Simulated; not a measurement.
Computed with DFT PBE, scalar-relativistic, plane waves, PAW. All cells share a 420 eV cutoff and Γ-centred k meshes spaced at most about 0.3 Å⁻¹ (about 0.25 or finer for metals, 2π included). Cells run with spin keep no moment; the others have no spin polarisation.

These are static total energies at zero pressure.

Question: Order these relaxed structures of NaHf3NbBi3 by energy, lowest first, with the energy over the lowest of them.
A. Space group R-3m (No. 166), trigonal, a = 6.477 Å, c = 15.915 Å. Na has 6 Bi at 3.24 Å and 6 Hf at 3.25 Å; Hf has 2 Nb at 3.24 Å, 4 Hf at 3.24 Å, 4 Bi at 3.25 Å and 2 Na at 3.25 Å; Nb is surrounded by 6 Hf at 3.24 Å and 6 Bi at 3.25 Å; Bi is surrounded by 2 Na at 3.24 Å, 4 Bi at 3.24 Å, 4 Hf at 3.25 Å and 2 Nb at 3.25 Å.
B. Space group Pm-3m (No. 221), cubic, a = 5.954 Å. Na has 6 Bi at 2.98 Å; Hf is surrounded by 2 Nb at 2.98 Å and 4 Bi at 2.98 Å; around Nb lie 6 Hf at 2.98 Å; Bi is surrounded by 2 Na at 2.98 Å and 4 Hf at 2.98 Å.
C. Space group R-3m (No. 166), trigonal, a = 6.765 Å, c = 14.442 Å. Na has 6 Bi at 3.10 Å and 6 Hf at 3.38 Å; around Hf lie 2 Nb at 3.10 Å, 4 Bi at 3.10 Å, 4 Hf at 3.38 Å and 2 Na at 3.38 Å; Nb is surrounded by 6 Hf at 3.10 Å and 6 Bi at 3.38 Å; around Bi lie 2 Na at 3.10 Å, 4 Hf at 3.10 Å, 4 Bi at 3.38 Å and 2 Nb at 3.38 Å.

Answer: C (0 meV/atom), A (192 meV/atom), B (264 meV/atom). Counting all near atoms (those within 1.25 times the shortest distance at each site): C has Na 12, Hf 12, Nb 12, Bi 12; A has Na 12, Hf 12, Nb 12, Bi 12; B has Na 6, Hf 6, Nb 6, Bi 6. All come from invented guesses. Even the lowest of the cells shown lies +0.17 eV/atom against the elements.

Spin–orbit coupling, which can matter for Bi and Hf, is left out. Cells relaxed within their symmetry can be saddle points. Some types were kept out of the candidates beforehand, so the set may lack a known form.
